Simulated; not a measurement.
## A free-standing layer: Al (square monolayer)

A guessed layer is relaxed in its plane on PAW files, symmetry kept. The start:

```
Al
1.0
     2.42000    0.00000    0.00000
     0.00000    2.42000    0.00000
     0.00000    0.00000   22.00000
Al
1
Direct
  0.00000 0.00000 0.50000
```

Level of theory: DFT with PBE, scalar-relativistic, in the program; a Γ-centred 15×15×1 k mesh, Fermi–Dirac smearing of 0.03 eV, no spin polarisation. LAPW: all electrons, basis error target 1 meV/atom; PAW: frozen-core files, cutoff 420 eV.

The relaxation takes a 17×17×1 mesh and no images along the normal. Single points take 16 Å of vacuum and a dipole correction. Whether the layer is stable against distortions or other structures wasn't tested.

Q: What geometry does it relax to?

A: a = 2.649 Å, flat, shortest distance 2.649 Å. LAPW, relaxing on from there, ends at a = 2.649 Å. The cell:
```xyz
1
Lattice="2.6488 0.0000 0.0000 0.0000 2.6488 0.0000 0.0000 0.0000 16.0000" Properties=species:S:1:pos:R:3 pbc="T T T"
Al    0.0000    0.0000    8.0000
```

Q: What are its gap and its levels against the vacuum?

A: LAPW: no gap, work function 4.39 eV. PAW: no gap, work function 4.39 eV.

Q: How does its energy compare with the elements (Al fcc)?

A: It lies at +0.974 eV/atom by LAPW and +0.975 eV/atom by PAW.

Q: A field of 0.1 V/Å is applied along the normal, atoms held. What follows?

A: LAPW finds an induced dipole of 0.0142 e·Å a cell (PAW 0.0142), that is 3.67 Å for 4πα over the area, against 0.00 Å between the outer atoms; the gap is zero (PAW zero).

Q: Both vectors of the plane are scaled by 0.97, heights and fractions held. What does LAPW give on a 16×16×1 mesh?

A: The energy rises by 22.9 meV/atom, the mean stress in the plane is 1.7 N/m (positive in compression), and the sheet is: no gap, work function 4.41 eV. Read as harmonic, ΔE/(A·ε²) = C11 + C12 ≈ 58 N/m with the atoms clamped, a rough figure, since a strain of this size isn't harmonic. The energy difference spans two meshes, which adds about a meV/atom of noise.

Time and hardware: 8 timed runs behind this took 2.4 to 9.1 s of wall time each (median 4.1 s), on 2 threads of Intel Xeon Platinum 8259CL (Skylake/Cascade Lake). Launch command: `dft run input.yaml --threads 2 --pin off --max-ram 4096MiB --backend cpu --events-out ev --progress --plain --runs-dir out`. The hosts were shared with other jobs. The program was a development build.
